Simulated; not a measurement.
# LaHg2 (AlB2 type): zero-pressure volume and bulk modulus with PBEsol + D3(BJ)

An exercise on one series of results from a longer session: the logs are not shown, and one member is left open.

Method: DFT PBEsol + D3(BJ), scalar-relativistic, plane waves, PAW.

2 further runs of the same task are left out: 1 that didn't finish, 1 set aside as unsound or not needed.

## Starting point

The structure is hexagonal, space group P6/mmm (No. 191). The conventional cell has a = 5.052 Å, b = 5.052 Å, c = 3.506 Å, α = 90.00°, β = 90.00°, γ = 120.00°. La (site symmetry 6/mmm) is surrounded by 12 Hg at 3.40 Å and 2 La at 3.51 Å. Around Hg (site symmetry -6m2) lie 3 Hg at 2.92 Å.

Coordinates:

```cif
data_structure
_symmetry_space_group_name_H-M 'P6/mmm'
_symmetry_Int_Tables_number 191
_cell_length_a 5.0517
_cell_length_b 5.0517
_cell_length_c 3.5062
_cell_angle_alpha 90.000
_cell_angle_beta 90.000
_cell_angle_gamma 120.000
_cell_volume 77.49
loop_
_atom_site_label
_atom_site_type_symbol
_atom_site_symmetry_multiplicity
_atom_site_Wyckoff_symbol
_atom_site_fract_x
_atom_site_fract_y
_atom_site_fract_z
_atom_site_occupancy
La1 La 1 a 0.00000 0.00000 0.00000 1
Hg1 Hg 2 d 0.33333 0.66667 0.50000 1
```

At PBE, an earlier run found 2.12 GPa for this cell of 25.830 Å³/atom (8×8×6 mesh), metallic.

The first run:

Input file input.yaml:

```yaml
crystal:
  lattice:
    - [5.0517408414, 0.0, 0.0]
    - [-2.5258704207, 4.374935902, 0.0]
    - [0.0, 0.0, 3.5061558946]
  atoms:
    - { symbol: La, position: [0.0, 0.0, 0.0] }
    - { symbol: Hg, position: [0.3333333333, 0.6666666667, 0.5] }
    - { symbol: Hg, position: [0.6666666667, 0.3333333333, 0.5] }
basis:
  ecutwfc: 420
  ecutrho_ratio: 4
kpoints:
  mp_grid: { grid: [8, 8, 6] }
hamiltonian:
  xc: pbesol
  dispersion: d3bj
scf:
  occupations: { method: gaussian, width: 0.05 }
output:
  forces: true
  stress: true
  eigenvalues: true
relax:
  f_tol: 0.02
  max_steps: 40
  cell: { stress_tol: 0.2, fix: [volume] }
```

On the command line:

```bash
$ dft run input.yaml --threads 4 --pin off --max-ram 6144MiB --backend cpu --events-out ev --progress --plain --runs-dir out
```

Steps of the session up to this table: At the given cell; Stepping to 25.013 Å³/atom; Stepping to 23.746 Å³/atom; Stepping to 23.300 Å³/atom; Stepping to 23.469 Å³/atom; Volume × 0.98 of the new zero; Volume × 1.02 of the new zero; Volume × 0.96 of the new zero; Volume × 1.04 of the new zero.

One table of the session follows, with a row left open; its other results are not shown here.

It belongs to the step «Energy and pressure against volume». 

```
volume (Å³/atom)  energy (meV/atom)  pressure (GPa)
          22.530               9.70            3.37
          23.000                  ?               ?
          23.469               0.00            0.05
          23.939               1.94           -1.34
          24.408               7.75           -2.58
```

**Question.** Estimate the row for volume (Å³/atom) = 23.000.

Worked estimate for «energy (meV/atom)». A straight line through the neighbours (22.530, 9.70) and (23.469, 0.00) gives 9.70 + (0.00 − 9.70) × (23.000 − 22.530) / (23.469 − 22.530) = 4.84; a parabola fitted to 3 rows on both sides gives 2.58.

As computed: energy (meV/atom): 2.40; pressure (GPa): 1.58. In «energy (meV/atom)» the line misses by +2.44 and the parabola by +0.18.

Run times: 10 of the runs behind this (inputs of 3 atoms) needed 5 to 29 s of wall time each (median 7.3 s), on 4 threads of Arm Neoverse N1. Of these: PBE fixed-volume relaxation, 29 s. The hosts were shared, so the times are rough. The program was a development build.
